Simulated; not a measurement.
input.yaml

```yaml
crystal:
  lattice:
    - [-1.446200757, 1.446200757, 1.446200757]
    - [1.446200757, -1.446200757, 1.446200757]
    - [1.446200757, 1.446200757, -1.446200757]
  atoms:
    - { symbol: Mn, position: [0.0, 0.0, 0.0] }
hamiltonian:
  xc: pbe
  pseudopotentials:
    kind: paw
    paw:
      Mn: "pseudopotentials/Mn.paw"
basis:
  ecutwfc: 420
  fft_grid_basis: typed
kpoints:
  mp_grid: { grid: [18, 18, 18], shift: [0, 0, 0] }
magnetization:
  spin_polarized: false
scf:
  occupations: { method: fermi_dirac, width: 0.1 }
  lower_state_search: "off"
output:
  stress: true
```

and its output:

```
Engine: dft, x86_64-unknown-linux-gnu
Pseudopotentials: kind: paw
Pseudopotential: Mn, paw, valence charge 15, recommended cutoff 420 eV (normal) 
Functional definition: PBE
  parameter kappa = 0.804
  parameter beta = 0.06672455060314922
  exchange = pbe_x(kappa = kappa, mu = beta*pi^2/3)
  correlation = pbe_c(beta = beta)
Crystal: 1 atoms, lattice volume = 12.099 Å³
Basis set: ecut = 420 eV, 225 PW (Γ)
Bands: 12, of which v1, the nominal top of the filled ones, is band 8 counted from 1 (7 counted from 0)
Symmetry: 48 space group operations
Space group: Im-3m (ITA 229), of the structure as read, at distance tolerance 2.3e-5 Å
k-points: 195 of 5832
Non-local potential: Mn, projectors of the file, l = 0: 3, l = 1: 2, l = 2: 3, l = 3: 1
PAW form: soft (Blöchl's): semilocal exchange-correlation on the pseudo side does not see the compensation charge
PAW one-centre angular grid: Mn, 590 points (default); XC on 64 Gauss nodes
Initial density: superposition of atomic densities (neutral atoms: chi_scale 0, normalization atom), corrected by the library's trained network
Initial wavefunctions: pseudopotential atomic-orbital guess
Functional: x = pbe(κ = 0.804, μ = 0.2195149727645171), c = pbe(β = 0.06672455060314922)
SCF iter   1: F=—  HF=-3898.603861 eV  |F-HF|=—  |Δ(HF+E_count)|=         —  Δρ=1.34e-3  dr2=4.89e-5  ethr=1.77e-3  ⟨swp⟩=4.1  Hψ=11133  notcnv=0
SCF iter   2: F=—  HF=-3898.603932 eV  |F-HF|=—  |Δ(HF+E_count)|=   7.09e-5  Δρ=6.64e-4  dr2=9.14e-6  ethr=3.26e-7  ⟨swp⟩=2.1  Hψ=5173  notcnv=0
SCF iter   3: F=—  HF=-3898.603969 eV  |F-HF|=—  |Δ(HF+E_count)|=   3.78e-5  Δρ=9.96e-5  dr2=5.01e-7  ethr=6.09e-8  ⟨swp⟩=2.0  Hψ=3028  notcnv=0
iter 4 did not close the SCF: its close was put off for the readings that it lacked (scf_convergence_deferred on its scf_iter line)
SCF iter   4: F=-3898.603970 eV  HF=-3898.603970 eV  |F-HF|=2.21e-9  |Δ(HF+E_count)|=   3.24e-7  Δρ=8.97e-6  dr2=1.59e-9  ethr=3.34e-9  ⟨swp⟩=2.3  Hψ=3370  notcnv=0
iter 5 did not close the SCF: its close was put off for the readings that it lacked (scf_convergence_deferred on its scf_iter line)
SCF iter   5: F=-3898.603970 eV  HF=-3898.603970 eV  |F-HF|=2.20e-10  |Δ(HF+E_count)|=   2.40e-9  Δρ=1.90e-6  dr2=2.42e-10  ethr=1.06e-11  ⟨swp⟩=2.2  Hψ=3878  notcnv=0
SCF iter   6: F=-3898.603970 eV  HF=-3898.603970 eV  |F-HF|=4.55e-13  |Δ(HF+E_count)|=  2.05e-11  Δρ=5.91e-8  dr2=9.39e-14  ethr=1.61e-12  ⟨swp⟩=1.2  Hψ=6623  notcnv=0
SCF 1 converged in 6 iterations: F = -3898.603970 eV  dr2 = 9.39e-14
SCF converged after 6 iterations
Free energy (F): -3898.603970 eV
Harris-Foulkes:  -3898.603970 eV  (|F-HF|=4.55e-13)
Internal energy: -3898.519584 eV  (E = F + TS)
E sigma→0 (E₀):  -3898.561777 eV
Entropy (-TS):   -0.084385 eV (-84.385 meV/atom)
Fermi energy:    17.938897 eV
--- Per-component energies (eV) ---
  E_band       = -195.449717
  E_kinetic    = 304.785223
  E_local      = -1685.012102  (includes V_loc(G=0)·N_el)
  E_nonlocal   = 237.188136
  E_hartree    = 693.679432
  E_xc         = -114.352566
  E_vxc        = -146.442939  (∫ρ·V_xc dr)
  E_paw        = -1296.566115  (= ΣΔE_a)
  E_vpaw       = -293.326904  (= ΣTr[D̂ρ^β])
  E_aug_tail   = -0.000009  (compensation charges beyond the density's cutoff)
  E_ewald      = -2038.241584
  E_smearing   = -0.084385  (= −TS)
  E_closure    = -0.000000  (closes the sum)
  Σ components = -3898.603970   (vs F -3898.603970, Δ=0.00e0)
--- Stress (GPa, compression-positive) ---
      -24.225221       0.000000       0.000000
        0.000000     -24.225221       0.000000
        0.000000      -0.000000     -24.225221
  P = ⅓ Tr σ = -24.2252 GPa (-242.252 kbar)
```

Timing: the PBE equation of state behind this needed 2.2 s of wall time on one thread (processor not recorded). The program was a development build.
